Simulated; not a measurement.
## One slab under several functionals: fcc Ir (111), 5 layers

All-electron LAPW, scalar-relativistic, no spin–orbit coupling; no spin polarisation. Each functional has its own bulk lattice constant and relaxed 1×1 slab, with 16 to 20 Å of vacuum and a dipole correction.

| functional | area (Å²) | γ (J/m²) | Φ (eV) | Δd12 (%) |
| --- | --- | --- | --- | --- |
| LDA | 6.29 | 2.84 | ? | -2.2 |
| PBEsol | 6.35 | 2.68 | ? | -2.1 |
| PBE | 6.49 | 2.31 | 5.52 | -2.1 |
| r²SCAN | 6.40 | 2.53 | 5.58 | -2.2 |

Task: Fill in "Φ (eV)" for the row "PBEsol".

Result: 5.68.

Task: Give the missing entry: row "LDA", column "Φ (eV)".

Result: 5.86.

Timing: 12 timed runs behind this needed 26 s to 3.5 min of wall time each (median 81 s), on 2 threads of AMD EPYC 9R45 (Zen 5) or Intel Xeon 6975P-C (Granite Rapids). Shared hosts; development build.
